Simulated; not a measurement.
An input:

```yaml
crystal:
  lattice:
    - [2.8395154501, 0.0, 0.0]
    - [-1.419757725, 2.4590925142, 0.0]
    - [0.0, 0.0, 4.7498359673]
  atoms:
    - { symbol: Au, position: [0.3333333333, 0.6666666667, 0.25] }
    - { symbol: Au, position: [0.6666666667, 0.3333333333, 0.75] }
hamiltonian:
  xc: lda
  pseudopotentials:
    kind: paw_fr
    paw:
      Au: "pseudopotentials/Au.paw"
basis:
  ecutwfc: 420
  fft_grid_basis: typed
kpoints:
  mp_grid: { grid: [13, 13, 7], shift: [0, 0, 0] }
magnetization:
  noncollinear: true
  spin_orbit: true
scf:
  occupations: { method: fermi_dirac, width: 0.1 }
```

Terminal output

```
Warning: the record states the generating functional pbe (its physics header spells it `PBE`), which answers neither for hamiltonian.xc's functional nor for the lda family's — results may be inconsistent (PPs are generated against a specific XC)
Engine: dft, aarch64-unknown-linux-gnu
Pseudopotentials: kind: paw_fr
Pseudopotential: Au, paw_fr, valence charge 19, recommended cutoff 420 eV (normal) 
Functional definition: SPW92
  exchange = slater_x
  correlation = pw_c
non-collinear run that drives no moment, with spin-orbit: no starting moment large enough to seed its density (crystal.atoms[].spin), no starting occupations that ask for one, no magnetisation constraint and no magnetic field, so the semilocal B_xc is pinned to zero
Crystal: 2 atoms, lattice volume = 33.166 Å³
Basis set: ecut = 420 eV, 651 PW (Γ)
Bands: 46, of which v1, the nominal top of the filled ones, is band 38 counted from 1 (37 counted from 0)
Symmetry: 24 space group operations + 24 with time reversal
Magnetic group: BNS 194.264 (UNI 1494), of the structure as read, at distance tolerance 3.2e-5 Å
k-points: 84 of 1183
Projection manifold: j_resolved (fully-relativistic pseudo-atomic orbitals)
Non-local potential: Au, projectors of the file, l = 0: 3, l = 1: 4, l = 2: 4, l = 3: 2
PAW form: soft (Blöchl's): semilocal exchange-correlation on the pseudo side does not see the compensation charge
PAW frozen core: Au, regenerated for the run's functional, and the local potential with it (the file was generated under x = pbe(κ = 0.804, μ = 0.2195149727645171), c = pbe(β = 0.06672455060314922))
PAW one-centre angular grid: Au, 590 points (default); XC on 64 Gauss nodes
Initial density: superposition of atomic densities (chi_scale 0.1, normalization cell)
Initial wavefunctions: pseudopotential atomic-orbital guess
Functional: x = slater, c = lda
SCF iter   1: F=—  HF=-25802.736874 eV  |F-HF|=—  |Δ(HF+E_count)|=         —  Δρ=7.92e-2  dr2=2.22e0  dr2_m=0.00e0 (ungated)  ethr=3.10e-3  |M|=0.00e0 ∫|m|=0.00e0 μB  |m|>n=0.0e0 m-floor=0.0e0 τ_xc=0.0e0  β_m=0.30  ⟨swp⟩=6.9  Hψ=8529  notcnv=0  defer=32
spin=Noncollinear: Kerker preconditioning applied to the charge; magnetization (m_x, m_y, m_z) channels mix plain (no charge-response kernel on spin).
SCF iter   2: F=—  HF=-25802.322924 eV  |F-HF|=—  |Δ(HF+E_count)|=   4.14e-1  Δρ=5.35e-2  dr2=1.01e0  dr2_m=0.00e0 (ungated)  ethr=3.10e-3  |M|=0.00e0 ∫|m|=0.00e0 μB  |m|>n=0.0e0 m-floor=0.0e0 τ_xc=0.0e0  β_m=0.59  ⟨swp⟩=2.0  Hψ=2478  notcnv=0  defer=184
SCF iter   3: F=—  HF=-25801.984148 eV  |F-HF|=—  |Δ(HF+E_count)|=   3.39e-1  Δρ=9.62e-3  dr2=1.31e-2  dr2_m=0.00e0 (ungated)  ethr=2.66e-3  |M|=0.00e0 ∫|m|=0.00e0 μB  |m|>n=0.0e0 m-floor=0.0e0 τ_xc=0.0e0  β_m=0.79  ⟨swp⟩=2.0  Hψ=2972  notcnv=0  defer=186
SCF iter   4: F=—  HF=-25801.986905 eV  |F-HF|=—  |Δ(HF+E_count)|=   2.76e-3  Δρ=2.10e-3  dr2=1.71e-3  dr2_m=0.00e0 (ungated)  ethr=3.45e-5  |M|=0.00e0 ∫|m|=0.00e0 μB  |m|>n=0.0e0 m-floor=0.0e0 τ_xc=0.0e0  β_m=0.90  ⟨swp⟩=2.9  Hψ=3860  notcnv=0  defer=186
SCF iter   5: F=—  HF=-25801.986417 eV  |F-HF|=—  |Δ(HF+E_count)|=   4.88e-4  Δρ=4.19e-4  dr2=3.88e-5  dr2_m=0.00e0 (ungated)  ethr=4.49e-6  |M|=0.00e0 ∫|m|=0.00e0 μB  |m|>n=0.0e0 m-floor=0.0e0 τ_xc=0.0e0  β_m=0.95  ⟨swp⟩=2.0  Hψ=2721  notcnv=0  defer=186
SCF iter   6: F=—  HF=-25801.986417 eV  |F-HF|=—  |Δ(HF+E_count)|=   7.65e-7  Δρ=1.04e-4  dr2=3.52e-6  dr2_m=0.00e0 (ungated)  ethr=1.02e-7  |M|=0.00e0 ∫|m|=0.00e0 μB  |m|>n=0.0e0 m-floor=0.0e0 τ_xc=0.0e0  β_m=0.97  ⟨swp⟩=2.8  Hψ=3487  notcnv=0  defer=186
SCF iter   7: F=—  HF=-25801.986417 eV  |F-HF|=—  |Δ(HF+E_count)|=   6.16e-7  Δρ=2.07e-5  dr2=1.40e-7  dr2_m=0.00e0 (ungated)  ethr=9.27e-9  |M|=0.00e0 ∫|m|=0.00e0 μB  |m|>n=0.0e0 m-floor=0.0e0 τ_xc=0.0e0  β_m=0.99  ⟨swp⟩=2.0  Hψ=2741  notcnv=0  defer=186
SCF iter   8: F=-25801.986417 eV  HF=-25801.986417 eV  |F-HF|=6.84e-10  |Δ(HF+E_count)|=   3.28e-8  Δρ=2.65e-6  dr2=2.09e-9  dr2_m=0.00e0 (ungated)  ethr=2.63e-10  |M|=0.00e0 ∫|m|=0.00e0 μB  |m|>n=0.0e0 m-floor=0.0e0 τ_xc=0.0e0  ⟨swp⟩=2.0  Hψ=3870  notcnv=0
SCF 1 converged in 8 iterations: F = -25801.986417 eV  dr2 = 2.09e-9
SCF converged after 8 iterations
Magnetization: |M| = 0.0000 μB,  M = (+0.0000, +0.0000, +0.0000) μB
Absolute magnetization: 0.0000 μB (∫|m|)
  site 0: m = (+0.0000, +0.0000, +0.0000) μB, |m| = 0.0000 μB  (R = 1.17 Å)
  site 1: m = (+0.0000, +0.0000, +0.0000) μB, |m| = 0.0000 μB  (R = 1.17 Å)
Free energy (F): -25801.986417 eV
Harris-Foulkes:  -25801.986417 eV  (|F-HF|=6.84e-10)
Internal energy: -25801.972773 eV  (E = F + TS)
E sigma→0 (E₀):  -25801.979595 eV
Entropy (-TS):   -0.013644 eV (-6.822 meV/atom)
Fermi energy:    21.014716 eV
--- Per-component energies (eV) ---
  E_band       = -417.537596
  E_kinetic    = 1210.662042
  E_local      = -3325.721845  (includes V_loc(G=0)·N_el)
  E_nonlocal   = 135.747900
  E_hartree    = 1417.674005
  E_xc         = -454.729946
  E_vxc        = -551.737654  (∫ρ·V_xc dr)
  E_paw        = -18899.671718  (= ΣΔE_a)
  E_vpaw       = -721.838654  (= ΣTr[D̂ρ^β])
  E_aug_tail   = 0.002529  (compensation charges beyond the density's cutoff)
  E_ewald      = -5886.999086
  E_core_change = 1.063346  (= ΣΔE_core)
  E_smearing   = -0.013644  (= −TS)
  E_closure    = 0.000000  (closes the sum)
  Σ components = -25801.986417   (vs F -25801.986417, Δ=0.00e0)
```

Time and hardware: the run behind this (2 atoms in its input) took 7.9 s of wall time on 2 threads of Arm Neoverse V1. The host was shared, so the time is rough. The program was a development build.
